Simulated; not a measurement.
# NaH2N: a single-point run

Aim: the field gradients at the nuclei of NaH2N, from a sound single-point run.

Method: DFT, PBE, plane-wave PAW, default files, scalar-relativistic (as first typed).

## 1. The system as given

The structure is orthorhombic, space group Fddd (No. 70). Conventional cell: a = 8.061 Å, b = 8.949 Å, c = 10.456 Å, α = 90.00°, β = 90.00°, γ = 90.00°. Na (site symmetry 2) is surrounded by 4 N at 2.44 to 2.50 Å and 6 H at 2.67 to 2.72 Å. Around H (site symmetry 1) lie 1 N at 1.03 Å. N (site symmetry 2) has 2 H at 1.03 Å as nearest neighbours.

Coordinates:

```cif
data_structure
_symmetry_space_group_name_H-M 'P 1'
_symmetry_Int_Tables_number 1
_cell_length_a 6.8814
_cell_length_b 6.6013
_cell_length_c 6.0221
_cell_angle_alpha 65.881
_cell_angle_beta 61.110
_cell_angle_gamma 53.009
_cell_volume 188.57
loop_
_atom_site_label
_atom_site_type_symbol
_atom_site_fract_x
_atom_site_fract_y
_atom_site_fract_z
_atom_site_occupancy
Na1 Na 0.85622 0.85622 0.14378 1
Na2 Na 0.14378 0.14378 0.85622 1
Na3 Na 0.39378 0.39378 0.10622 1
Na4 Na 0.10622 0.10622 0.39378 1
H1 H 0.70855 0.42726 0.21072 1
H2 H 0.65347 0.21072 0.42726 1
H3 H 0.21072 0.65347 0.70855 1
H4 H 0.42726 0.70855 0.65347 1
H5 H 0.54145 0.82274 0.03928 1
H6 H 0.59653 0.03928 0.82274 1
H7 H 0.03928 0.59653 0.54145 1
H8 H 0.82274 0.54145 0.59653 1
N1 N 0.76205 0.23795 0.23795 1
N2 N 0.23795 0.76205 0.76205 1
N3 N 0.48795 0.01205 0.01205 1
N4 N 0.01205 0.48795 0.48795 1
```

## 2. Running it

Input file input.yaml:

```yaml
crystal:
  lattice:
    - [0.0, 4.4745, 5.228]
    - [4.0305, 0.0, 5.228]
    - [4.0305, 4.4745, 0.0]
  atoms:
    - { symbol: Na, position: [0.8562243499, 0.8562243499, 0.1437756501] }
    - { symbol: Na, position: [0.1437756501, 0.1437756501, 0.8562243499] }
    - { symbol: Na, position: [0.3937756501, 0.3937756501, 0.1062243499] }
    - { symbol: Na, position: [0.1062243499, 0.1062243499, 0.3937756501] }
    - { symbol: H, position: [0.7085463721, 0.4272629681, 0.2107227112] }
    - { symbol: H, position: [0.6534679486, 0.2107227112, 0.4272629681] }
    - { symbol: H, position: [0.2107227112, 0.6534679486, 0.7085463721] }
    - { symbol: H, position: [0.4272629681, 0.7085463721, 0.6534679486] }
    - { symbol: H, position: [0.5414536279, 0.8227370319, 0.0392772888] }
    - { symbol: H, position: [0.5965320514, 0.0392772888, 0.8227370319] }
    - { symbol: H, position: [0.0392772888, 0.5965320514, 0.5414536279] }
    - { symbol: H, position: [0.8227370319, 0.5414536279, 0.5965320514] }
    - { symbol: "N", position: [0.7620538926, 0.2379461074, 0.2379461074] }
    - { symbol: "N", position: [0.2379461074, 0.7620538926, 0.7620538926] }
    - { symbol: "N", position: [0.4879461074, 0.0120538926, 0.0120538926] }
    - { symbol: "N", position: [0.0120538926, 0.4879461074, 0.4879461074] }
kpoints:
  mp_grid: { grid: [6, 6, 6] }
scf:
  occupations: { method: fermi_dirac, width: 2.0 }
  max_iter: 100
hamiltonian:
  xc: pbe
  pseudopotentials: { kind: paw }
output:
  forces: true
  stress: true
  populations: true
  efg:
    quadrupole_moments_barn: { Na: 0.104, H: 0.00285783, "N": 0.02044 }
    contact_densities: true
```

The run is started by

```console
dft run input.yaml --threads 1 --pin off --max-ram 2560MiB --backend cpu --events-out ev --progress --plain --runs-dir out
```

What happens when this is run?

The run converged and reported no error. Convergence says nothing about whether the input makes sense.

In the input, scf.occupations.width is 2.0. The width is far wider than usual, so occupations near the Fermi level are blurred and the entropy term grows. A Fermi-Dirac width of 2 eV is an electron temperature of 23200 K.

The test: set scf.occupations.width to 0.02.

Run times: of two timed runs behind this (inputs of 16 atoms), the shorter needed 22 s of wall time and the longer 52 s, on one thread of Arm Neoverse V2. The hosts were shared, and the program was a development build.
